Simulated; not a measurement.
Level of theory: DFT PBE, scalar-relativistic, plane waves, PAW. Settings: cutoff 420 eV, Γ-centred meshes spaced at most about 0.3 Å⁻¹, and about 0.25 Å⁻¹ or finer for metals (2π included), Gaussian smearing. Spin is collinear in cells that carry moments; the others ran without spin or lost their moments.

All energies are static (0 K, no zero-point motion).

Question: Order these relaxed structures of Te₃MoF by energy, lowest first, with the energy over the lowest of them.
1.
(no moments)
Space group Pm-3m (No. 221). a = 5.243 Å, b = 5.243 Å, c = 5.243 Å, α = 90.00°, β = 90.00°, γ = 90.00°
```
atom  site  symmetry       x       y       z
  Te    3d    4/mm.m  0.5000  0.0000  0.0000
  Mo    1a      m-3m  0.0000  0.0000  0.0000
   F    1b      m-3m  0.5000  0.5000  0.5000
```

2.
(parallel moments up to 3.6 μB)
Space group Pm-3m (No. 221). a = 4.986 Å, b = 4.986 Å, c = 4.986 Å, α = 90.00°, β = 90.00°, γ = 90.00°
```
atom  site  symmetry       x       y       z
  Te    3d    4/mm.m  0.0000  0.0000  0.5000
  Mo    1b      m-3m  0.5000  0.5000  0.5000
   F    1a      m-3m  0.0000  0.0000  0.0000
```

Answer: 1 (0 meV/atom), 2 (525 meV/atom). Forms: cell 1 antiperovskite type, Pm-3m; cell 2 antiperovskite type, Pm-3m. Counting F or Te atoms around Mo (for each partner element, those within 1.25 times its shortest distance or 1.15 times the sum of covalent radii, where it is the nearest in units of that sum or under 1.3; the shortest distance is added where it is long for a bond): cell 1 has Mo 6; cell 2 has Mo 12 from 3.5 Å. Both come from invented guesses. The lowest form computed isn't among them: it has space group P4/mmm (No. 123), 28.4 Å³/atom and lies 0.40 eV/atom below the best shown. Even the lowest of the cells shown lies +0.13 eV/atom against the elements.

Spin–orbit coupling, which can matter for Te, is left out. The magnetic state reached may not be the lowest. Cells relaxed within their symmetry can be saddle points. Some candidate types were left out of the draw beforehand, so a known form may be missing.
